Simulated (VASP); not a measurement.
# CeO (R-3m) in VASP: further runs

One crystal, CeO, is run at these levels: LDA, PBE; tasks: single point.

Program: VASP 6.6.1. These are calculated values, not measurements. Logs are shortened: lines on timing, memory, paths and dates and some standing lists are left out, and cuts for length are marked.

### 1 Starting point

It takes space group R-3m (No. 166, trigonal). The conventional cell has a = 2.464 Å, b = 2.464 Å, c = 11.791 Å, α = 90.00°, β = 90.00°, γ = 120.00°. Ce (site symmetry -3m) has 6 O at 2.43 Å and 6 Ce at 2.46 Å as nearest neighbours. O (site symmetry -3m) is surrounded by 6 Ce at 2.43 Å and 6 O at 2.46 Å.

The cell comes from a database or a generator and needn't be the stable form of this composition.

### 2 Single point, LDA, collinear spin, ferromagnetic start

Input file INCAR:

```
  PREC = Accurate
  ENCUT = 520
  EDIFF = 1E-6
  ISMEAR = 0
  SIGMA = 0.05
  LREAL = F
  LASPH = T
  NELM = 150
  ALGO = Normal
  ISIF = 2
  LWAVE = F
  LCHARG = F
  ISPIN = 2
  MAGMOM = 1 0
  LORBIT = 11
  NUPDOWN = 0
  LMAXMIX = 6
  NBANDS = 20
```

Input file KPOINTS:

```
regular mesh
0
Gamma
  9 9 9
```

Input file POSCAR:

```
CeO
1.0
    1.2318552300      0.7112119500      3.9303922000
   -1.2318552300      0.7112119500      3.9303922000
    0.0000000000     -1.4224239000      3.9303922000
Ce O
1 1
Direct
    0.5000000000      0.5000000000      0.5000000000
    0.0000000000      0.0000000000      0.0000000000
```

Potentials or basis: VASP PAW LDA potentials, release 64 (Ce, O).

The run is started by

```
$ cat potpaw_LDA.64/Ce/POTCAR potpaw_LDA.64/O/POTCAR > POTCAR
$ mpirun -np 1 vasp_std > vasp.out
```

OUTCAR:

```text
PREC = Accurate
   ENCUT = 520
   EDIFF = 1E-6
   ISMEAR = 0
   LREAL = F
   LASPH = T
   NELM = 150
   ISIF = 2
   ISPIN = 2
   LORBIT = 11
   NUPDOWN = 0

 ion  position               nearest neighbor table
   1  0.500  0.500  0.500-   2 2.43   2 2.43   2 2.43   2 2.43   2 2.43   2 2.43
   2  0.000  0.000  0.000-   1 2.43   1 2.43   1 2.43   1 2.43   1 2.43   1 2.43

  LATTYP: Found a trigonal (rhomboedric) cell.
 ALAT       =     4.1798651403
 COS(alpha) =     0.8262900079

  Lattice vectors:

 A1 = (   1.2318552300,   0.7112119500,   3.9303922000)
 A2 = (  -1.2318552300,   0.7112119500,   3.9303922000)
 A3 = (   0.0000000000,  -1.4224239000,   3.9303922000)

Analysis of symmetry for initial positions (statically):
=====================================================================
 Subroutine PRICEL returns:
 Original cell was already a primitive cell.

 Routine SETGRP: Setting up the symmetry group for a
 trigonal (rhombohedral) supercell.

 Subroutine GETGRP returns: Found 12 space group operations
 (whereof 12 operations were pure point group operations)
 out of a pool of 12 trial point group operations.

The static configuration has the point symmetry D_3d.

Analysis of symmetry for dynamics (positions and initial velocities):
=====================================================================
 Subroutine PRICEL returns:
 Original cell was already a primitive cell.

 Routine SETGRP: Setting up the symmetry group for a
 trigonal (rhombohedral) supercell.

 Subroutine GETGRP returns: Found 12 space group operations
 (whereof 12 operations were pure point group operations)
 out of a pool of 12 trial point group operations.

The dynamic configuration has the point symmetry D_3d.

Analysis of structural, dynamic, and magnetic symmetry:
=====================================================================
 Subroutine PRICEL returns:
 Original cell was already a primitive cell.

 Routine SETGRP: Setting up the symmetry group for a
 trigonal (rhombohedral) supercell.

 Subroutine GETGRP returns: Found 12 space group operations
 (whereof 12 operations were pure point group operations)
 out of a pool of 12 trial point group operations.

The overall configuration has the point symmetry D_3d.

 Subroutine INISYM returns: Found 12 space group operations
 (whereof 12 operations are pure point group operations),
 and found     1 'primitive' translations

----------------------------------------------------------------------------------------

                                     Primitive cell

  volume of cell :      20.6607

  direct lattice vectors                    reciprocal lattice vectors
     1.231855230  0.711211950  3.930392200     0.405891851  0.234341769  0.084809178
    -1.231855230  0.711211950  3.930392200    -0.405891851  0.234341769  0.084809178
     0.000000000 -1.422423900  3.930392200     0.000000000 -0.468683538  0.084809178

  length of vectors
     4.179865140  4.179865140  4.179865141     0.476294926  0.476294926  0.476294925

  position of ions in fractional coordinates (direct lattice)
     0.500000000  0.500000000  0.500000000
     0.000000000  0.000000000  0.000000000

  ion indices of the primitive-cell ions
   primitive index   ion index
                 1           1
                 2           2

----------------------------------------------------------------------------------------

 KPOINTS: regular mesh

Automatic generation of k-mesh.
 Grid dimensions read from file:
 generate k-points for:    9    9    9

 Generating k-lattice:

  Cartesian coordinates                     Fractional coordinates (reciprocal lattice)
     0.045099095  0.026037974  0.009423242     0.111111111  0.000000000  0.000000000
    -0.045099095  0.026037974  0.009423242     0.000000000  0.111111111  0.000000000
     0.000000000 -0.052075949  0.009423242     0.000000000  0.000000000  0.111111111

  Length of vectors
     0.052921658  0.052921658  0.052921658

  Shift w.r.t. Gamma in fractional coordinates (k-lattice)
     0.000000000  0.000000000  0.000000000

 Subroutine IBZKPT returns following result:
 ===========================================

 Found     85 irreducible k-points:

 Following reciprocal coordinates:
            Coordinates               Weight
  0.000000  0.000000  0.000000      1.000000
  0.111111  0.000000  0.000000      6.000000
  0.222222  0.000000  0.000000      6.000000
  0.333333  0.000000 -0.000000      6.000000
  0.444444  0.000000  0.000000      6.000000
  0.111111  0.111111  0.000000      6.000000
[... 16 lines left out ...]
 -0.333333  0.333333  0.000000      6.000000
  0.444444  0.444444  0.000000      6.000000
 [... further k-points ...]
   k-points           NKPTS =     85   k-points in BZ     NKDIM =     85   number of bands    NBANDS=     20
   number of dos      NEDOS =    301   number of ions     NIONS =      2
   total plane-waves  NPLWV =  32768
   dimension x,y,z NGX =    32 NGY =   32 NGZ =   32
   dimension x,y,z NGXF=    64 NGYF=   64 NGZF=   64
   ions per type =               1   1
   NGX,Y,Z   is equivalent  to a cutoff of  12.73, 12.73, 12.73 a.u.
   NGXF,Y,Z  is equivalent  to a cutoff of  25.45, 25.45, 25.45 a.u.
 SYSTEM =  unknown system
   PREC   = accura    normal or accurate (medium, high low for compatibility)
   ISTART =      0    job   : 0-new  1-cont  2-samecut
   ICHARG =      2    charge: 1-file 2-atom 10-const
   ISPIN  =      2    spin polarized calculation?
   LNONCOLLINEAR =      F non collinear calculations
   LSORBIT =      F    spin-orbit coupling
   LASPH  =      T    aspherical Exc in radial PAW
   ENCUT  =  520.0 eV  38.22 Ry    6.18 a.u.   7.77  7.77  7.77*2*pi/ulx,y,z
   NELM   =    150;   NELMIN=  2; NELMDL= -5     # of ELM steps
   EDIFF  = 0.1E-05   stopping-criterion for ELM
   LREAL  =      F    real-space projection
   EDIFFG = 0.1E-04   stopping-criterion for IOM
   NSW    =      0    number of steps for IOM
   IBRION =     -1    ionic relax: 0-MD 1-quasi-New 2-CG
   NFREE  =      0    steps in history (QN), initial steepest desc. (CG)
   ISIF   =      2    stress and relaxation
   ISYM   =      2    0-nonsym 1-usesym 2-fastsym
   POTIM  = 0.5000    time-step for ionic-motion
   TEBEG  =    0.0;   TEEND  =   0.0 temperature during run
   PSTRESS=    0.0 pullay stress
   NELECT =      18.0000    total number of electrons
   NUPDOWN=       0.0000    fix difference up-down
   EMIN   =  10.00;   EMAX   =-10.00  energy-range for DOS
   EFERMI =   0.00;   METHOD = LEGACY
   ISMEAR =     0;   SIGMA  =   0.05  broadening in eV -4-tet -1-fermi 0-gaus
   EFERMI_NEDOS =   21; number of points for ismear=-14 and -15
   IALGO  =     38    algorithm
   IMIX   =      4    mixing-type and parameters
     AMIX     =   0.40;   BMIX     =  1.00
     AMIX_MAG =   1.60;   BMIX_MAG =  1.00
  volume/ion in A,a.u.               =      10.33        69.71
  Fermi-wavevector in a.u.,A,eV,Ry     =   1.563569  2.954717 33.262815  2.444748
  Thomas-Fermi vector in A             =   2.666321
   LORBIT       =     11    0 simple, 1 ext, 2 COOP (PROOUT), +10 PAW based schemes
   GGA     = CA    functional components
   LHFCALC =     F    Hartree Fock is set to
   AEXX    =    0.0000 exact exchange contribution
   IVDW    =     0    specifies the selected vdW correction
   LEPSILON=     F    determine dielectric tensor
   LRPA    =     F    only Hartree local field effects (RPA)
 spin polarized calculation
 Gauss-broadening in eV      SIGMA  =   0.05
  energy-cutoff  :      520.00
  volume of cell :       20.66
 maximum number of plane-waves:       573
   NGX = 15   NGY = 15   NGZ = 15

 number of electron      17.9999999 magnetization       0.0004789

 number of electron      17.9999999 magnetization      -0.0000151

 Free energy of the ion-electron system (eV)
  ---------------------------------------------------
  ext. energy  EPLUGINS =         0.00000000
  ---------------------------------------------------
  free energy    TOTEN  =       -12.46073253 eV

  energy without entropy =      -12.45690963  energy(sigma->0) =      -12.45882108

 E-fermi :  13.3750     XC(G=0): -14.3618

 val. band max:       13.3676043796   @ k =  -0.2222   0.3333   0.2222
 cond. band min:      13.3959269372   @ k =  -0.3333   0.2222  -0.0000
 fundamental gap:      0.0283225577
 Fermi energy:        13.3749242450

 spin component 1

 k-point     1 :       0.0000    0.0000    0.0000
  band No.  band energies     occupation
      1     -24.5507      1.00000
      2      -6.5332      1.00000
      3      -5.8813      1.00000
      4       3.2703      1.00000
      5       3.2703      1.00000
      6      10.6704      1.00000
[... 12 lines left out ...]
     19      23.4467      0.00000
     20      26.2384      0.00000
[... 507 lines left out ...]
 k-point    24 :       0.4444    0.4444    0.0000
  band No.  band energies     occupation
      1     -20.0365      1.00000
      2     -10.4417      1.00000
      3      -4.6329      1.00000
      4      -2.8592      1.00000
      5      -0.8498      1.00000
      6       7.9590      1.00000
[... 12 lines left out ...]
     19      22.2244      0.00000
     20      30.7098      0.00000

 [... further k-points ...]

 spin component 2

 k-point     1 :       0.0000    0.0000    0.0000
  band No.  band energies     occupation
      1     -24.5507      1.00000
      2      -6.5332      1.00000
      3      -5.8813      1.00000
      4       3.2703      1.00000
      5       3.2703      1.00000
      6      10.6705      1.00000
[... 12 lines left out ...]
     19      23.4467      0.00000
     20      26.2385      0.00000
[... 507 lines left out ...]
 k-point    24 :       0.4444    0.4444    0.0000
  band No.  band energies     occupation
      1     -20.0365      1.00000
      2     -10.4417      1.00000
      3      -4.6329      1.00000
      4      -2.8592      1.00000
      5      -0.8498      1.00000
      6       7.9590      1.00000
[... 12 lines left out ...]
     19      22.2244      0.00000
     20      30.7098      0.00000

 [... further k-points ...]

------------------------ aborting loop because EDIFF is reached ----------------------------------------

  FORCE on cell =-STRESS in cart. coord.  units (eV):
  Direction    XX          YY          ZZ          XY          YZ          ZX
  --------------------------------------------------------------------------------------
  -------------------------------------------------------------------------------------
  Total       24.8059802     24.8059803     -6.7037009      0.0000000     -0.0000000     -0.0000000
  in kB     1923.6281279   1923.6281352   -519.8515679      0.0000000     -0.0000000     -0.0000000
  external PRESSURE =    1109.1348984 kB  Pullay stress =       0.0000000 kB

 VOLUME and BASIS-vectors are now :
 -----------------------------------------------------------------------------
  energy-cutoff  :      520.00
  volume of cell :       20.66
      direct lattice vectors                 reciprocal lattice vectors
     1.231855230  0.711211950  3.930392200     0.405891851  0.234341769  0.084809178
    -1.231855230  0.711211950  3.930392200    -0.405891851  0.234341769  0.084809178
     0.000000000 -1.422423900  3.930392200     0.000000000 -0.468683538  0.084809178

 POSITION                                       TOTAL-FORCE (eV/Angst)
 -----------------------------------------------------------------------------------
      0.00000      0.00000      5.89559         0.000000     -0.000000      0.000000
      0.00000      0.00000      0.00000         0.000000      0.000000     -0.000000
 -----------------------------------------------------------------------------------
    total drift:                               -0.000000     -0.000000      0.000000

  FREE ENERGIE OF THE ION-ELECTRON SYSTEM (eV)
  ---------------------------------------------------
  free  energy   TOTEN  =       -12.4607325282 eV

  energy  without entropy=      -12.4569096321  energy(sigma->0) =      -12.45882108

 total charge

# of ion       s       p       d       f       tot
--------------------------------------------------
    1        2.091   5.682   2.112   1.752  11.637
    2        1.576   3.399   0.000   0.000   4.975
--------------------------------------------------
tot          3.667   9.081   2.112   1.752  16.612

 magnetization (x)

# of ion       s       p       d       f       tot
--------------------------------------------------
    1       -0.000  -0.000  -0.000   0.000  -0.000
    2       -0.000  -0.000   0.000   0.000  -0.000
--------------------------------------------------
tot         -0.000  -0.000  -0.000   0.000  -0.000
```

It took 2.2 min on 1 thread of Intel Xeon Platinum 8488C (Sapphire Rapids), shared host; peak memory 0.22 GiB.

What came out:

```
Free energy                                           : -12.4607 eV
Pressure                                              : 110.9 GPa
Net moment                                            : 0.00 μB per cell
Valence electrons inside the program's atomic spheres : Ce 11.64; O 4.97
```

Caveat: the magnetic or orbital state may not be the lowest; the pressure on the cell as given is tens of GPa; spin-orbit coupling is left out, which moves the levels of the heavy elements; the total moment is fixed, so each spin has its own Fermi level; without U or exact exchange the f levels are misplaced, which can close gaps and shift moments and volumes. The state reached can hang on the start; a lower one may exist.

### 3 Single point, PBE, collinear spin, ferromagnetic start

Input file INCAR:

```
PREC = Accurate
ENCUT = 520
EDIFF = 1E-6
ISMEAR = 0
SIGMA = 0.05
LREAL = F
LASPH = T
NELM = 120
ALGO = Fast
ISIF = 2
LWAVE = F
LCHARG = F
ISPIN = 2
MAGMOM = 1 0
LORBIT = 11
LMAXMIX = 6
GGA = PE
```

KPOINTS is that of step 2.

POSCAR is that of step 2.

Potentials or basis: VASP PAW PBE potentials, release 64 (Ce, O).

The run is started by

```
$ cat potpaw_PBE.64/Ce/POTCAR potpaw_PBE.64/O/POTCAR > POTCAR
$ mpirun -np 1 vasp_std > vasp.out
```

It took 3.3 min on 1 thread of Intel Xeon Platinum 8559C (Emerald Rapids), shared host; peak memory 0.26 GiB.

The run converged. Its results:

- Free energy: -9.8078 eV
- Pressure: 128.4 GPa
- Band gap on the k mesh: none (metal or under the smearing width)
- Net moment: -0.05 μB per cell
- Site moments: Ce -0.06; O +0.00 μB
- Valence electrons inside the program's atomic spheres: Ce 11.62; O 5.00

Stress tensor (GPa, compression positive):
```
209.96   0.00   0.00
  0.00 209.96   0.00
  0.00   0.00 -34.84
```

Levels at points of the mesh, in eV from the Fermi level:
Spin up:
```tsv
k point	band 6	band 7	band 8	band 9	band 10	band 11	band 12	band 13
(0.00, 0.00, 0.00)	-2.73	-1.17	-0.75	-0.75	0.47	1.58	1.58	1.84
```
Spin down:
```tsv
k point	band 6	band 7	band 8	band 9	band 10	band 11	band 12	band 13
(0.00, 0.00, 0.00)	-2.74	-1.17	-0.75	-0.75	0.45	1.56	1.56	1.83
```

Caveat: the magnetic or orbital state may not be the lowest; the pressure on the cell as given is tens of GPa; spin-orbit coupling is left out, which moves the levels of the heavy elements; without U or exact exchange the f levels are misplaced, which can close gaps and shift moments and volumes.
